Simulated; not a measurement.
Space group P3m1 (No. 156). a = 4.644 Å, b = 4.644 Å, c = 7.576 Å, α = 90.00°, β = 90.00°, γ = 120.00°
```
atom  site  symmetry       x       y       z
  Mg    1c       3m.  0.6667  0.3333  0.4947
  Cd    1b       3m.  0.3333  0.6667  0.9994
  Te    1b       3m.  0.3333  0.6667  0.3777
  Te    1c       3m.  0.6667  0.3333  0.8682
```

Equation of state of this MgCdTe2 structure (not necessarily the ground state), with shape and atoms relaxed at each volume where symmetry leaves them free. The calculation used DFT PBE, scalar-relativistic, plane waves, PAW.

Cutoff 420 eV; k points 6×6×4 on the computed 4-atom cell (Γ-centred); Gaussian smearing, width 0.02 eV; no spin polarisation.

| V (Å³/atom) | E − E(largest V) (meV/atom) | P (GPa) | gap on mesh (eV) |
| --- | --- | --- | --- |
| 31.136 | 36.69 | 5.82 | 1.66 |
| 32.197 | 4.38 | 3.99 | 1.55 |
| 33.259 | -16.75 | 2.43 | 1.45 |
| 34.320 | -28.39 | 1.12 | 1.34 |
| 35.382 | -31.98 | 0.00 | 1.25 |
| 36.443 | -28.72 | -0.95 | 1.15 |
| 37.504 | -19.65 | -1.76 | 1.06 |
| 38.920 | 0.00 | -2.65 | 0.95 |

Problem. Fit a third-order Birch–Murnaghan equation, E = E0 + (9V0B0/16)·[(x − 1)³B0' + (x − 1)²(6 − 4x)] with x = (V0/V)^(2/3), to E(V).

Solution. V0 = 35.38 Å³/atom, B0 = 34 GPa, B0' = 4.4.

Spin-orbit coupling is left out, which matters for the bands of heavy elements.

The cell was found from a structure generator's guess, not taken from experiment.

One of the runs behind this, the PBE cell relaxation (4 atoms in its input), took 23 s on one thread of Intel Xeon 6975P-C (Granite Rapids), with a peak memory of 0.45 GiB. The command was `dft run input.yaml --threads 1 --pin off --max-ram 2560MiB --backend cpu --events-out ev --progress --plain --runs-dir out`. The host was shared, and the program was a development build.
